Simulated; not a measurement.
# ThGe2Pd2, relaxed

Aim: in ThGe2Pd2, a structure type of another compound, with these elements put in, relax cell and atoms, then read levels, charges and fields where it ends.

Program: an electronic-structure code. Level of theory: DFT, r2SCAN, no spin polarisation, plane waves, PAW. These are calculated values, not measurements.

**1. The system as given**

Symmetry: I4/mmm, No. 139, tetragonal system. The conventional cell has a = 4.320 Å, b = 4.320 Å, c = 9.957 Å, α = 90.00°, β = 90.00°, γ = 90.00°. Ge (site symmetry 4mm) has 1 Ge at 2.49 Å and 4 Pd at 2.49 Å as nearest neighbours. Th (site symmetry 4/mmm) has 8 Pd at 3.30 Å and 10 Ge at 3.30 to 3.73 Å as nearest neighbours. Pd (site symmetry -4m2) has 4 Ge at 2.49 Å as nearest neighbours.

Structure file:

```xyz
5
Lattice="0.0000 4.3196 0.0000 4.3196 0.0000 0.0000 2.1598 2.1598 -4.9787" Properties=species:S:1:pos:R:3 pbc="T T T"
Ge    2.1598    2.1598   -1.2447
Ge    4.3196    4.3196   -3.7340
Th    0.0000    0.0000    0.0000
Pd    2.1598    4.3196   -2.4894
Pd    4.3196    2.1598   -2.4894
```

The first density is read from a saved solution for the starting cell.

**2. Relaxing**

input.yaml

```yaml
crystal:
  lattice:
    - [0.0, 4.31963, 0.0]
    - [4.31963, 0.0, 0.0]
    - [2.159815, 2.159815, -4.978723]
  atoms:
    - { symbol: Ge, position: [0.375, 0.375, 0.25] }
    - { symbol: Ge, position: [0.625, 0.625, 0.75] }
    - { symbol: Th, position: [0.0, 0.0, 0.0] }
    - { symbol: Pd, position: [0.75, 0.25, 0.5] }
    - { symbol: Pd, position: [0.25, 0.75, 0.5] }
  symmetry: { tolerance: 0.0003 }
kpoints:
  mp_grid: { grid: [6, 6, 6], shift: [0, 0, 0] }
magnetization:
  spin_polarized: false
scf:
  occupations: { method: gaussian, width: 0.043 }
  lower_state_search: "off"
hamiltonian:
  pseudopotentials: { kind: paw }
  xc: r2scan
basis:
  ecutwfc: 500
  fft_grid_basis: typed
relax:
  max_steps: 80
  cell: { p_target: 0.0 }
output:
  forces: true
  stress: true
  eigenvalues: true
  bader: true
  populations: true
  elf: true
  write_potential: true
  volumetric_format: npy
  dos:
    e_range: [-12, 8]
    de: 0.05
    projected: { site_lists: { Ge: [Ge], Pd: [Pd], Th: [Th] } }
checkpoint:
  read: saved_state
```

Launch:

```console
$ dft run input.yaml --threads 2 --pin off --max-ram 2560MiB --backend cpu --events-out ev --progress --plain --runs-dir out
```

Q: Predict the outcome of this session. Wanted: moves; energy gained; largest move; cell; volume; pressure at the end; character; Bader charges.

As calculated:

| quantity | value |
| --- | --- |
| moves | 5 |
| energy gained | 7.8 meV/atom |
| largest move | 0.05 Å (Ge) |
| space group (0.01 Å), before / after | I4/mmm / I4/mmm |
| cell | a = 4.307 Å, b = 4.307 Å, c = 5.942 Å, α = 68.75°, β = 68.75°, γ = 90.00° |
| volume | 18.93 Å³/atom (+1.9 %) |
| pressure at the end | 0.01 GPa |
| formation energy (elements from separate runs) | -0.84 eV/atom |
| character | metal |
| density of states, mean within 0.25 eV of the Fermi level | 2.4 per eV per cell |
| Bader charges | Ge -0.30, Th +1.88, Pd -0.64 e |

**Reading.** The volume grew by 1.9 %, and the largest move of an atom is 0.05 Å apart from the change of the cell; the energy fell by 7.8 meV per atom. With 16 symmetry operations imposed, the end may be a saddle point towards distortions that break them. It is a metal; within 0.25 eV of the Fermi level the density of states averages 2.4 per eV per cell, mostly Ge p (26 %), Th d (26 %) and Pd d (24 %). Against the elements' reference phases (Ge diamond, Th fcc, Pd fcc; separate runs with the same functional) the formation energy is -0.84 eV per atom, a bound cell by that test. By Bader's partition Th gives up most (+1.88 e) and Pd takes most (-0.64 e).

Timing: the run behind this (5 atoms in its input) took 1.8 min of wall time on 2 threads of Arm Neoverse V1, with a peak memory of 0.69 GiB. The host was shared, so the time is rough. The program was a development build.
